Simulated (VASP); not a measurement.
Crystal: TaO2.

```
Ta O
1.0
     1.52804    0.88222    4.61985
    -1.52804    0.88222    4.61985
     0.00000   -1.76443    4.61985
Ta O
1 2
Cartesian
  0.0000 0.0000 0.0000
  0.0000 0.0000 3.4926
  0.0000 0.0000 10.3669
```

The cell was built by a generator and needn't be a form met in nature.

Base run:

| Item | Value |
| --- | --- |
| Program | VASP 6.6.1 |
| Functional | LDA |
| Potentials or basis | VASP PAW LDA potentials, release 64 (Ta_pv, O) |
| Cutoff | 520 eV |
| k mesh | 7 × 7 × 7 |
| Occupations | gaussian, width 0.05 eV |
| Spin | collinear spin, ferromagnetic start |
| Starting moments | [0.5, 0.0, 0.0] μB |
| Hubbard terms | Ta d U = 8 eV |

Its results: band gap on the k mesh none (metal or under the smearing width); pressure 4.6 GPa; net moment 1.00 μB per cell; site moments Ta +0.71; O +0.03 μB; largest force 0.662 eV/Å.

Q: The run is repeated on the same cell with these changes: hubbard terms from Ta d U = 8 eV to Ta d U = 2 eV; further incar settings from ALGO = Normal; EDIFF = 1e-07; NBANDS = 22 to ALGO = Normal; EDIFF = 1e-06. What comes out?

A: Band gap on the k mesh none (metal or under the smearing width); pressure -9.2 GPa; net moment 0.13 μB per cell; site moments Ta +0.10; O +0.01 μB; largest force 0.872 eV/Å.

Not every run made on this cell is shown here.

Of two timed runs behind this (LDA+U single point; inputs of 3 atoms), the shorter took 59 s of wall time and the longer 2.1 min, on one MPI rank of Intel Xeon Platinum 8488C (Sapphire Rapids). Launch command: `mpirun -np 1 vasp_std > vasp.out`. The hosts were shared, so the times are rough.
